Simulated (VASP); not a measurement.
# Sn: density of states

Sn, Fd-3m (no. 227), 2 atoms in the cell. R2SCAN; PAW potentials Sn_d (PBE set).

What the run is for: density of states.

## Input

INCAR:
```
SYSTEM = Sn
ALGO     = Normal         ! electronic algorithm
EDIFF    = 1E-6           ! SCF threshold, eV
ENCUT    = 480            ! plane-wave cutoff, eV
GGA_COMPAT= .FALSE.      
ISMEAR   = -5             ! smearing method
KPAR     = 2            
LASPH    = .TRUE.         ! aspherical terms in the spheres
LCHARG   = .FALSE.        ! write CHGCAR
LMIXTAU  = .TRUE.       
LORBIT   = 11             ! projections on sites
LREAL    = .FALSE.        ! projectors in reciprocal space
LWAVE    = .FALSE.        ! write WAVECAR
METAGGA  = R2SCAN         ! meta-GGA
NBANDS   = 30             ! bands
NEDOS    = 4001           ! points of the DOS
NELM     = 120            ! most SCF steps
PREC     = Accurate       ! precision mode
```

KPOINTS:
```
Automatic mesh
0
Gamma
  22 22 22
  0 0 0
```

POSCAR:
```
Sn
1.0
    0.0000000000      3.2333428000      3.2333428000
    3.2333428000      0.0000000000      3.2333428000
    3.2333428000      3.2333428000      0.0000000000
Sn
2
Direct
    0.7500000000      0.7500000000      0.7500000000
    0.5000000000      0.5000000000      0.5000000000
```

Commands:
```
cat potpaw_PBE.64/Sn_d/POTCAR > POTCAR
mpirun -np 2 vasp_std > vasp.out
```

## Result

- States at the Fermi level (1/eV/atom): 0.003
- Gap on the mesh (eV): 0.000
- Fermi level (eV): 5.699

Limits: Spin-orbit coupling is off, though it shifts bands of the heavy elements by a tenth of an eV or more.

VASP 6.6.1 took 717 s on 2 cores (Intel Xeon 6975P-C (Granite Rapids)), a shared host.
